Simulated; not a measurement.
H₂O, a known structure type with other elements, at an estimated volume

```xyz
3
Lattice="0.0000 2.0542 2.0542 2.0542 0.0000 2.0542 2.0542 2.0542 0.0000" Properties=species:S:1:pos:R:3 pbc="T T T"
O     0.0000    0.0000    0.0000
H     1.0271    1.0271    1.0271
H     3.0813    3.0813    3.0813
```

Level: PBE, no spin polarisation; 420 eV; 14×14×14 Γ-centred mesh; fermi-dirac occupations (width 0.1439 eV); the program, fixed geometry.

Task: Is there a gap?

Result: Counting bands on this mesh leaves a gap of 0.40 eV, but it is narrow, so a finer mesh and a narrower smearing would have to settle it.

Task: What do density and ELF say about some of the short contacts?

Result: O–H at 1.78 Å: least valence density 0.30 e/Å³ and ELF 0.38 there. H–H at 2.05 Å: least valence density 0.14 e/Å³ and ELF 0.10 there. Both are smooth PAW fields, read partly inside the augmentation spheres.

Task: Is it stable against the elements?

Result: 0.49 eV an atom against the elements' usual phases (free molecules for gases, crystals otherwise, with no correction for O₂ or N₂), so at this geometry it isn't bound against them. Relaxing would lower it.

Task: Give the Bader charges.

Result: Bader charges in e: H +0.51, O -1.01. In the mean H gives up most and O takes most.

Task: Is the cell too large or too small?

Result: The pressure is -35.0 GPa (compression positive), so with the atoms held at these fractions the cell would first shrink.

Origin: a known structure type with other elements, at an estimated volume, so it need not be a known compound. Caveats: atoms or cell far from equilibrium; the gap is not wide against the smearing.

Timing: the run behind this (3 atoms in its input) took 14 s of wall time on one thread (processor not recorded). The program was a development build.
